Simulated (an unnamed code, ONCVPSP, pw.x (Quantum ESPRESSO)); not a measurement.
# pw.x on bcc Si: one setting changed

Potential: optimised norm-conserving Vanderbilt (ONCV), ONCVPSP 4.0.1.1 (patched build), PBE; core [Ne], reference 3s2 3p2; waves: 3s: rc 1.75 bohr, ncon 4, nbas 8, qcut 4.1 1/bohr, 1 projector; 3p: rc 2.25 bohr, ncon 4, nbas 8, qcut 2.9 1/bohr, 1 projector; d scattering state at 0.43 Ha: rc 2.25 bohr, ncon 3, nbas 7, qcut 4.1 1/bohr, 1 projector; local part: polynomial inside 1.65 bohr (lpopt 5, dvloc0 0 Ha); core correction: Teter function, fcfact 3, rcfact 1.52.

The reference run (k-mesh 15³, cutoffs 50/200 Ry, Fermi–Dirac 0.01 Ry, mixing_beta 0.4, conv_thr 1e-9, no spin) gives -0.28 GPa at 14.593 Å³/atom, where all-electron LAPW gives 0.35 GPa. This run, with its own iteration cap, changes degauss to 1e-05, a wrong or extreme entry chosen on purpose.

```
&control
  calculation='scf', prefix='x', pseudo_dir='./', outdir='./tmp', tstress=.true., disk_io='none'
/
&system
  ibrav=0, nat=1, ntyp=1, ecutwfc=50, ecutrho=200, nbnd=9,
  occupations='smearing', smearing='fd', degauss=1e-05
/
&electrons
  conv_thr=1e-09, mixing_beta=0.4, electron_maxstep=70
/
ATOMIC_SPECIES
Si 1.0 Si.UPF
CELL_PARAMETERS angstrom
  -1.53943562 1.53943562 1.53943562
  1.53943562 -1.53943562 1.53943562
  1.53943562 1.53943562 -1.53943562
ATOMIC_POSITIONS crystal
Si 0.0000 0.0000 0.0000
K_POINTS automatic
15 15 15 0 0 0
```

```bash
pw.x < Si.scf.in > Si.scf.out
```

Problem. How does the run end?

Solution. It converges in 6 iterations; the free energy moves by +12.5 meV/atom and the pressure by -0.01 GPa. With next to no smearing the run approaches the zero-width result on this mesh, which converges more slowly with k-points.

```
Message from routine setup:
     using ibrav=0 with symmetry is DISCOURAGED, use correct ibrav instead
     lattice parameter (alat)  =       5.0387  a.u.
     unit-cell volume          =      98.4784 (a.u.)^3
     number of electrons       =         4.00
     number of Kohn-Sham states=            9
     kinetic-energy cutoff     =      50.0000  Ry
     charge density cutoff     =     200.0000  Ry
     scf convergence threshold =      1.0E-09
     Exchange-correlation= PBE
     number of k points=   120  Fermi-Dirac smearing, width (Ry)=  0.0000
     iteration #  1     ecut=    50.00 Ry     beta= 0.40
     total energy              =      -8.48006335 Ry
     estimated scf accuracy    <       0.00414149 Ry
     iteration #  2     ecut=    50.00 Ry     beta= 0.40
     total energy              =      -8.47962496 Ry
     estimated scf accuracy    <       0.00123525 Ry
     iteration #  3     ecut=    50.00 Ry     beta= 0.40
     total energy              =      -8.47969755 Ry
     estimated scf accuracy    <       0.00000594 Ry
     iteration #  4     ecut=    50.00 Ry     beta= 0.40
     total energy              =      -8.47969800 Ry
     estimated scf accuracy    <       0.00000002 Ry
     iteration #  5     ecut=    50.00 Ry     beta= 0.40
     total energy              =      -8.47969801 Ry
     estimated scf accuracy    <          1.0E-09 Ry
     iteration #  6     ecut=    50.00 Ry     beta= 0.40
     the Fermi energy is    10.4475 ev
!    total energy              =      -8.47969801 Ry
     estimated scf accuracy    <          1.4E-10 Ry
     smearing contrib. (-TS)   =      -0.00000009 Ry
     The total energy is F=E-TS. E is the sum of the following terms:
     one-electron contribution =       4.70890683 Ry
     hartree contribution      =       0.02911851 Ry
     xc contribution           =      -3.20990276 Ry
     ewald contribution        =     -10.00782050 Ry
     convergence has been achieved in   6 iterations
          total   stress  (Ry/bohr**3)                   (kbar)     P=       -2.90
     Message from routine punch:
     Nothing written, as per user request (disk_io='none')
```

The run took about 11 s on one core of a shared host (Neoverse-N1, 64 threads, 124 GiB, load 52).

The version of Quantum ESPRESSO was 7.5.
